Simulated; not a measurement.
Level of theory: DFT PBE, scalar-relativistic, plane waves, PAW. Cutoff 420 eV, Γ-centred meshes of about 0.25 Å⁻¹ or finer for metals and 0.3 Å⁻¹ for insulators (2π included), Gaussian smearing. No spin polarisation.

All energies are static (0 K, no zero-point motion).

Compare these two cells of YTiGeAs3, each relaxed at this level.

A.

```
Y Ti Ge As
1.0
     8.55693   -1.93907    0.00000
     8.55693    1.93907    0.00000
    -0.86677    0.00000    3.91272
Y Ti Ge As
1 1 1 3
Direct
  0.58951 0.58951 0.60146
  0.25628 0.25628 0.22159
  0.91307 0.91307 0.02030
  0.10039 0.10039 0.11386
  0.76286 0.76286 0.74595
  0.41036 0.41036 0.44603
```

B.

```
Y Ti Ge As
1.0
     3.36639    1.94359    3.38190
    -3.36639    1.94359    3.38190
     0.00000   -3.88718    3.38190
Y Ti Ge As
1 1 1 3
Direct
  0.23085 0.23085 0.23085
  0.65885 0.65885 0.65885
  0.93870 0.93870 0.93870
  0.17128 0.62516 0.62516
  0.62516 0.17128 0.62516
  0.62516 0.62516 0.17128
```

Task: Which is lower in energy, and by how much?

Result: A is lower, by 205 meV/atom. A has space group Cm (No. 8), 21.6 Å³/atom and no gap on its mesh; B has space group R3m (No. 160), 22.1 Å³/atom and no gap. The shortest distance is 2.57 Å (Ge–As) in A and 2.51 Å (Ge–As) in B. In A, Y is surrounded by 6 As at 2.79–2.99 Å; Ti has 6 As at 2.60–2.84 Å; around Ge lie 3 As at 2.57–2.59 Å and 3 As at 3.00–3.15 Å; As on its first site is surrounded by 1 Ti at 2.61 Å, 4 Y at 2.79–2.80 Å and 1 Ge at 3.15 Å; 2 more sites not described. In B, Y has 1 Ge at 2.96 Å, 3 As at 3.03 Å and 6 As at 3.49 Å; Ti has 6 As at 2.58–2.60 Å and 1 Ge at 2.84 Å; Ge has 3 As at 2.51 Å, 1 Ti at 2.84 Å and 1 Y at 2.96 Å; around As lie 1 Ge at 2.51 Å, 2 Ti at 2.58–2.60 Å and 1 Y at 3.03 Å. Both come from trial cells of a structure search.

Trial moments fell under 0.15 μB along the way in Cm; another start might hold them. With atoms moved at random, A came back. B had no clear such test and can be a saddle point.

Wall times, where recorded: PBE single point (6 atoms), 42 s on one thread; PBE cell relaxation (2 runs, 6 atoms), 3.3 to 8.5 min each on one thread; PBE phonon run, 43 min on 3 threads. They ran on Intel Xeon at 2.7 GHz. Launch command of the longest: `dft run input.yaml --threads 3 --pin off --max-ram 7680MiB --backend cpu --events-out ev --progress --plain --runs-dir out`. The times give a sense of scale, and aren't a controlled comparison. The hosts were shared, so the times are rough. The program was a development build.
